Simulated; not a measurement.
# TlSe: the cost of one run

Code: an electronic-structure code. PAW datasets, plane waves, zero pressure. Calculated at 0 K for a non-magnetic cell.

## 1. Starting point

It is tetragonal, I4/mcm (No. 140); a = 8.154 Å, c = 7.079 Å in the conventional setting, 29.42 Å³ an atom. Tl has 8 Se at 3.49 Å and 2 Tl at 3.54 Å; Tl has 4 Se at 2.70 Å; Se has 6 Tl at 2.70–3.49 Å.

Coordinates:

```xyz
8
Lattice="-4.0771 4.0771 3.5394 4.0771 -4.0771 3.5394 4.0771 4.0771 -3.5394" Properties=species:S:1:pos:R:3 pbc="T T T"
Tl    0.0000    0.0000    5.3091
Tl    0.0000    0.0000    1.7697
Tl    0.0000    4.0771    1.7697
Tl    4.0771    0.0000    1.7697
Se    5.5189    1.4418    0.0000
Se    1.4418    2.6353    0.0000
Se    2.6353    1.4418    3.5394
Se   -1.4418    2.6353    3.5394
```

## 2. Relaxation with PBE-D3(BJ)

The input, input.yaml:

```yaml
crystal:
  lattice:
    - [-4.0770894594, 4.0770894594, 3.5394124878]
    - [4.0770894594, -4.0770894594, 3.5394124878]
    - [4.0770894594, 4.0770894594, -3.5394124878]
  atoms:
    - { symbol: Tl, position: [0.75, 0.75, 0.0] }
    - { symbol: Tl, position: [0.25, 0.25, 0.0] }
    - { symbol: Tl, position: [0.75, 0.25, 0.5] }
    - { symbol: Tl, position: [0.25, 0.75, 0.5] }
    - { symbol: Se, position: [0.17681738, 0.67681739, 0.85363477] }
    - { symbol: Se, position: [0.32318262, 0.17681738, 0.5] }
    - { symbol: Se, position: [0.67681738, 0.82318262, 0.5] }
    - { symbol: Se, position: [0.82318262, 0.32318261, 0.14636523] }
kpoints:
  mp_grid: { grid: [4, 4, 4] }
hamiltonian:
  xc: pbe
  dispersion: d3bj
scf:
  occupations: { method: fermi_dirac, width: 0.02 }
relax:
  f_tol: 0.005
  cell: {}
output:
  write_density: true
  write_potential: true
  elf: true
  volumetric_format: npy
```

On the command line:

```console
$ dft run input.yaml --threads 2 --pin off --max-ram 29491MiB --backend cpu --events-out ev --progress --plain --runs-dir out
```

What time and memory should one allow on 2 threads of AMD EPYC 7R13 (Zen 3), shared host?

About 22 s, with a peak of 0.79 GiB.
